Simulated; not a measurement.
Method: DFT PBE, scalar-relativistic, plane waves, PAW. All cells share a 420 eV cutoff and Γ-centred k meshes spaced at most about 0.3 Å⁻¹ (about 0.25 or finer for metals, 2π included). No spin polarisation in the final relaxations.

All energies are static (0 K, no zero-point motion).

Compare these two cells of Mg₂ZnTe₃, each relaxed at this level.

A.

```cif
data_structure
_symmetry_space_group_name_H-M 'I4/mmm'
_symmetry_Int_Tables_number 139
_cell_length_a 4.1746
_cell_length_b 4.1746
_cell_length_c 17.8310
_cell_angle_alpha 90.000
_cell_angle_beta 90.000
_cell_angle_gamma 90.000
_cell_volume 310.75
loop_
_atom_site_label
_atom_site_type_symbol
_atom_site_symmetry_multiplicity
_atom_site_Wyckoff_symbol
_atom_site_fract_x
_atom_site_fract_y
_atom_site_fract_z
_atom_site_occupancy
Mg1 Mg 4 e 0.50000 0.50000 0.16660 1
Zn1 Zn 2 a 0.00000 0.00000 0.00000 1
Te1 Te 4 e 0.50000 0.50000 0.33550 1
Te2 Te 2 b 0.50000 0.50000 0.00000 1
```

B.

```cif
data_structure
_symmetry_space_group_name_H-M 'P-3m1'
_symmetry_Int_Tables_number 164
_cell_length_a 4.1730
_cell_length_b 4.1730
_cell_length_c 10.2911
_cell_angle_alpha 90.000
_cell_angle_beta 90.000
_cell_angle_gamma 120.000
_cell_volume 155.20
loop_
_atom_site_label
_atom_site_type_symbol
_atom_site_symmetry_multiplicity
_atom_site_Wyckoff_symbol
_atom_site_fract_x
_atom_site_fract_y
_atom_site_fract_z
_atom_site_occupancy
Mg1 Mg 2 d 0.33333 0.66667 0.66872 1
Zn1 Zn 1 a 0.00000 0.00000 0.00000 1
Te1 Te 2 d 0.66667 0.33333 0.84123 1
Te2 Te 1 b 0.00000 0.00000 0.50000 1
```

Question: Which placement of the atoms is lower in energy, and by how much?

Answer: They are level within the accuracy (3 meV/atom apart, with A the lower in these runs). The two share one framework of sites and differ in which element sits where. A has Mg and Zn ordered on rock salt sites, space group I4/mmm (No. 139), 25.9 Å³/atom and no gap on its mesh; B has Mg and Zn ordered on rock salt sites, space group P-3m1 (No. 164), 25.9 Å³/atom and no gap. Counting Te atoms around Mg and Zn (those within 1.25 times the shortest such distance or 1.15 times the sum of covalent radii), A and B both have Mg 6, Zn 6. In A, Mg is surrounded by 6 Te at 2.95–3.01 Å; Zn is surrounded by 6 Te at 2.93–2.95 Å; around Te on a site of symmetry 4mm lie 1 Zn at 2.93 Å and 5 Mg at 2.95–3.01 Å; 1 more site not described. In B, Mg has 6 Te at 2.97–2.99 Å; around Zn lie 6 Te at 2.91 Å; around Te on a site of symmetry 3m lie 3 Zn at 2.91 Å and 3 Mg at 2.99 Å; 1 more site not described. Both come from invented guesses. A third cell relaxed alike, in P6_3mc, lies 149 meV/atom below the lower of the two.

For metals, differences of a few meV/atom aren't resolved. These runs have no spin–orbit coupling, which can matter for Te. Cells relaxed within their symmetry can be saddle points.

Time and hardware: 3 of the runs behind this (PBE cell relaxation; inputs of 6 to 12 atoms) took 2.4 to 7.7 min of wall time each, on one thread of Intel Xeon Platinum 8259CL (Skylake/Cascade Lake). Launch command: `dft run input.yaml --threads 1 --pin off --max-ram 2560MiB --backend cpu --events-out ev --progress --plain --runs-dir out`. The hosts were shared with other jobs. The program was a development build.
